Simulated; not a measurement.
YAgS2: reading a single point

```xyz
16
Lattice="6.6333 0.0000 0.0000 0.0000 7.3087 0.0000 -1.0493 0.0000 6.8681" Properties=species:S:1:pos:R:3 pbc="T T T"
Y     5.1494    0.3847    1.3572
Y     0.9593    4.0390    2.0768
Y     0.4347    6.9241    5.5109
Y     4.6247    3.2697    4.7913
Ag    2.2841    1.1387    3.0027
Ag    3.8245    4.7931    0.4313
Ag    3.2999    6.1700    3.8654
Ag    1.7595    2.5157    6.4368
S     1.9752    4.5029    4.9423
S     3.0842    0.8485    5.3599
S     3.6088    2.8058    1.9258
S     2.4998    6.4602    1.5082
S     0.0264    1.6657    3.4395
S     5.0330    5.3200    6.8626
S     5.5576    5.6431    3.4286
S     0.5510    1.9887    0.0055
```

Level: r2SCAN, no spin polarisation; 500 eV; 4×4×4 Γ-centred mesh; fermi-dirac occupations (width 0.1 eV); the program, fixed geometry.

Q: Is there a gap, and of what kind?

A: The gap is 1.65 eV, direct at the points sampled.

Q: Which orbitals make up the band edges?

A: Within 0.7 eV of the edges, the states project mainly on S p (65 %) and Ag d (25 %) below the gap and on Y d (72 %) above it.

Q: Where is the largest force?

A: The largest is on S14 (and as large on other atoms): 1.90 eV/Å, components (1.86, 0.39, -0.06). It makes 171° with the line to a nearest neighbour, Ag6 at 2.36 Å, pointing away from it.

Q: What does the stress say?

A: The pressure is 1.6 GPa (compression positive), so with the atoms held at these fractions the cell would first expand; the forces are large, so a full relaxation may end otherwise. The principal stresses 0.0, 1.1, 3.7 GPa differ, so its shape would change too.

Origin: a known structure type with other elements, at an estimated volume, so it need not be a known compound. Caveats: atoms or cell far from equilibrium.

Cost: the run behind this (16 atoms in its input) took 3.3 min of wall time on one thread (processor not recorded). Command: `dft run input.yaml --threads 1 --pin off --max-ram 2560MiB --backend cpu --events-out ev --progress --plain --runs-dir out`. The program was a development build.
